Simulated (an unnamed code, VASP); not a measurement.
# Two plane-wave programs on TiS

```
Ti S
1.0
    -1.80433    3.12519    3.52187
     3.60866    0.00000    3.52187
     1.80433    3.12519    0.00000
Ti S
2 2
Direct
  0.00000 0.00000 0.00000
  0.50000 0.50000 0.50000
  0.08333 0.41667 0.25000
  0.58333 0.91667 0.75000
```

The cell comes from a database or a generator and needn't be the stable form of this composition.

Alike in both runs: task single point; functional r2SCAN; k mesh 6 × 6 × 6; occupations gaussian, width 0.05 eV; collinear spin, antiferromagnetic start.

```csv
,VASP,unnamed code
version,VASP 6.6.1,unnamed code
potentials or method,"VASP PAW PBE potentials, release 64 (Ti_sv, S)",unnamed-code PAW
plane-wave cutoff (eV),520,500
valence electrons in the cell,36,36
```

VASP gave:

```
gap on the k mesh at the Fermi level (eV)                     : 0.22
least direct gap on the mesh (eV)                             : 0.23
pressure (GPa)                                                : -18.0
largest component of the traceless stress (GPa)               : 3.26
net moment per atom (μB)                                      : 0.00
size of the moment on the site where the two differ most (μB) : 1.13
```

Q: Which values does the unnamed code return?

A: gap on the k mesh at the Fermi level (eV): 0.24; least direct gap on the mesh (eV): 0.25; pressure (GPa): -18.0; largest component of the traceless stress (GPa): 3.36; net moment per atom (μB): 0.00; size of the moment on the site where the two differ most (μB): 1.12.

Site moments also hang on the region over which each program counts them.

Caveats: so large a pressure means that the cell lies far from this level's equilibrium, or that cutoff or potentials fall short; the potentials were made for another functional, which shifts forces and pressure (VASP); the magnetic or orbital state may not be the lowest (unnamed code); the PAW data sets come from PBE, with cores solved anew for the run's functional, which leaves a small shift of forces and pressure (unnamed code). A k mesh can miss the band edges. r2SCAN opens gaps a little over a GGA but as a rule still falls short of measured ones.

Cost of the runs:

- unnamed code: 150 s of wall time on 2 threads of an Intel Xeon Platinum 8175M (Skylake/Cascade Lake), started by `dft run input.yaml --threads 2 --pin off --max-ram 5632MiB --backend cpu --events-out ev --progress --plain --runs-dir out`.

Each time is that of a single run on a host shared with other jobs, which can slow it. A run may also have computed things that aren't shown. The unnamed code was a development build. These times show the scale of the cost.
